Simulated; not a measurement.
Two states of KCoF$_{6}$

```xyz
8
Lattice="2.6806 4.6429 0.0000 -2.6806 4.6429 0.0000 0.0000 -3.0953 4.8021" Properties=species:S:1:pos:R:3 pbc="T T T"
K     0.0000    3.0953    2.4010
Co    0.0000    0.0000    0.0000
F    -1.0186    1.6312    3.6496
F     1.7772    2.9451    3.6496
F    -0.7586    4.7094    3.6496
F     1.0186    4.5593    1.1525
F    -1.7772    3.2454    1.1525
F     0.7586    1.4811    1.1525
```

Single point with PBE, with U_eff = 6.39 eV on Co d (all-electron-ortho-atomic projectors). Cutoff 420 eV, PAW datasets, 4×4×4 Γ-centred k mesh, fermi-dirac filling (width 0.0701 eV).

State A: no moments (no spin polarisation). State B: Co2 up, F3 up, F4 up, F5 up, F6 up, F7 up, F8 up (collinear spin).

Compare the two self-consistent states.

State B is lower by 171.5 meV an atom at zero smearing; in free energy at this smearing B lies -163.0 meV an atom from A.

```csv
state,free energy (meV/atom),largest moment in a small sphere (μB),net moment (μB/cell),gap on mesh (eV),pressure (GPa),largest force (eV/Å)
A,163.0,0.00,0.00,metal,0.9,3.43
B,0.0,3.15,5.94,metal,5.8,3.02
```

Origin: a known structure type with other elements, at an estimated volume, so it need not be a known compound. Caveats: the state breaks the symmetry of the cell; another magnetic order, which this cell may not hold, can open a gap; the k mesh is coarse if the cell is a metal; atoms or cell far from equilibrium.

Cost: of two timed runs behind this (inputs of 8 atoms), the shorter took 44 s of wall time and the longer 2.5 min, on one thread of Intel Xeon Gold 6455B (Sapphire Rapids). Launch command: `dft run input.yaml --threads 1 --pin off --max-ram 2560MiB --backend cpu --events-out ev --progress --plain --runs-dir out`. The hosts were shared, so the times are rough. The program was a development build.
